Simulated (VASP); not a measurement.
Write the native input for VASP 6.6.1 that does the following.

```yaml
Task: single point
Functional: PBE
Potentials_or_basis: VASP PAW PBE potentials, release 64 (Ce, Sb)
Cutoff: 520 eV
k_mesh: 4 × 4 × 4
Occupations: gaussian, width 0.05 eV
Spin: collinear spin, typed start
Starting_moments: "[1.0, 0.0] μB"
Hubbard_terms: Ce f U = 5.0 eV
Dipole_correction: no
Further_INCAR_settings: ALGO = Normal; EDIFF = 1e-07; NBANDS = 20
```

The structure of CeSb lies in POSCAR:

```
CeSb
1.0
    0.0000000000      3.1994986194      3.1994986194
    3.1994986194      0.0000000000      3.1994986194
    3.1994986194      3.1994986194      0.0000000000
Ce Sb
1 1
Direct
    0.5000000000      0.5000000000      0.5000000000
    0.0000000000      0.0000000000      0.0000000000
```

The cell was built by a generator and isn't the measured one.

The input as run:

INCAR

```
PREC = Accurate
ENCUT = 520
EDIFF = 1E-7
ISMEAR = 0
SIGMA = 0.05
LREAL = False
LASPH = True
NELM = 150
ALGO = Normal
ISIF = 2
LWAVE = False
LCHARG = True
ISPIN = 2
MAGMOM = 1 0
LORBIT = 11
LMAXMIX = 6
LDAU = True
LDAUTYPE = 2
LDAUL = 3 -1
LDAUU = 5 0
LDAUJ = 0 0
LDAUPRINT = 1
GGA = PE
LELF = True
LVHAR = True
NBANDS = 20
```

KPOINTS

```
regular mesh
0
Gamma
  4 4 4
```

Potentials or basis: VASP PAW PBE potentials, release 64 (Ce, Sb).

The run is started by

```console
$ cat potpaw_PBE.64/Ce/POTCAR potpaw_PBE.64/Sb/POTCAR > POTCAR
$ mpirun -np 1 vasp_std > vasp.out
```

It gave:

```yaml
Pressure: -1.1 GPa
Band_gap_on_the_k_mesh: none (metal or under the smearing width)
Net_moment: 0.75 μB per cell
Site_moments: Ce +0.76; Sb -0.04 μB
Valence_electrons_inside_the_program's_atomic_spheres: Ce 9.46; Sb 2.54
```

Caveat: the k mesh is coarse (spacing up to 0.43 Å⁻¹), so the values aren't converged; the magnetic or orbital state may not be the lowest; spin-orbit coupling is left out, which moves the levels of the heavy elements.

Run time: 2.5 min on 1 thread of Intel(R) Xeon(R) Platinum 8488C (Sapphire Rapids), with other jobs on the host, peak memory 0.26 GiB.
